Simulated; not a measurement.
Method: DFT PBE, scalar-relativistic, plane waves, PAW. Settings: cutoff 420 eV, Γ-centred meshes spaced at most about 0.3 Å⁻¹, and about 0.25 Å⁻¹ or finer for metals (2π included), Gaussian smearing. No spin polarisation in the final relaxations.

These are static total energies at zero pressure.

Compare these two cells of CdIn₂O₂, each relaxed at this level.

A.

```
Cd In O
1.0
    -2.33455    2.33455    4.44822
     2.33455   -2.33455    4.44822
     2.33455    2.33455   -4.44822
Cd In O
1 2 2
Direct
  0.00000 0.00000 0.00000
  0.75000 0.25000 0.50000
  0.25000 0.75000 0.50000
  0.50000 0.00000 0.50000
  0.00000 0.50000 0.50000
```

B.

```
Cd In O
1.0
     3.21266    0.00000    0.00000
     0.00000    3.21266    0.00000
     0.00000    0.00000   10.49228
Cd In O
1 2 2
Cartesian
  0.0000 0.0000 0.0000
  1.6063 1.6063 7.2411
  1.6063 1.6063 3.2512
  1.6063 1.6063 5.2461
  1.6063 1.6063 0.0000
```

Question: Which would you expect to be lower, and how large is the difference?

Answer: A is lower, by 29 meV/atom. A has space group I4/mmm (No. 139), 19.4 Å³/atom and no gap on its mesh; B has space group P4/mmm (No. 123), 21.7 Å³/atom and no gap. Counting O atoms around Cd and In (those within 1.25 times the shortest such distance or 1.15 times the sum of covalent radii), A has Cd 4, In 2 and B has Cd 4, In 1. In A, Cd is surrounded by 4 O at 2.33 Å; In has 2 O at 2.22 Å; O has 2 In at 2.22 Å and 2 Cd at 2.33 Å. In B, Cd has 4 O at 2.27 Å; around In lies 1 O at 1.99 Å; O on its first site is surrounded by 2 In at 1.99 Å; 1 more site not described. Both come from invented guesses. A third cell relaxed alike, in P-3m1, lies 0.39 eV/atom below the lower of the two.

Weakly bound directions are ill-defined at this level, which has no dispersion term (P4/mmm), and this can change margins and order among such cells. Cells relaxed within their symmetry can be saddle points.

Time and hardware: 3 of the runs behind this (PBE cell relaxation; inputs of 5 atoms) took 78 s to 2.8 min of wall time each, on one thread of Intel Xeon at 2.7 GHz. Launch command: `dft run input.yaml --threads 1 --pin off --max-ram 2560MiB --backend cpu --events-out ev --progress --plain --runs-dir out`. The hosts were shared, so the times are rough. The program was a development build.
